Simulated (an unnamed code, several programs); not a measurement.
Zincblende LiH, relaxed with r2SCAN in the unnamed code (plane waves, PAW): the symmetry is F-43m (No. 216, cubic); conventional cell a = 4.290 Å, 9.87 Å³ an atom. Li is surrounded by 4 H at 1.86 Å; H is surrounded by 4 Li at 1.86 Å. The cell was then scaled with its shape and fractional coordinates held. The calculation is spin-unpolarised, and the structure need not be a phase that has been made.

```csv
V (Å³/atom),E (meV/atom)
9.279,3.46
9.575,0.87
9.871,0.00
10.463,2.61
```

Problem. Pass a cubic E = c₀ + c₁u + c₂u² + c₃u³, with u = V − 9.797 Å³, through these points.

Solution. c₀ = 0.07, c₁ = -1.565, c₂ = 8.949, c₃ = -1.3014 (meV and Å³).

Problem. Where is the minimum, and what bulk modulus follows?

Solution. dE/du = 0 at u = +0.089, so V₀ = 9.89 Å³. B = V₀ d²E/dV² = 9.89 × (2c₂ + 6c₃u) = 9.89 × 17.201 = 170 meV/Å³, and 1 meV/Å³ is 0.16022 GPa: 27 GPa. A third-order Birch-Murnaghan fit to all five points gives 9.89 Å³ and 27 GPa.

Problem. Predict the energy and the pressure at the withheld volume, 10.167 Å³.

Solution. With u = +0.370: E ≈ 0.65 meV and P = −dE/dV ≈ -0.72 GPa. The run gives 0.64 meV and, from its stress, -0.72 GPa.

Run times: 5 of the runs behind this (r2SCAN single point; inputs of 2 atoms) needed 0.73 to 0.76 s of wall time each (median 0.75 s), on 2 threads of Arm Neoverse V1. Launch command: `dft run input.yaml --threads 2 --pin off --max-ram 2764MiB --backend cpu --events-out ev --progress --plain --runs-dir out`. The hosts were shared with other jobs. The unnamed code was a development build.
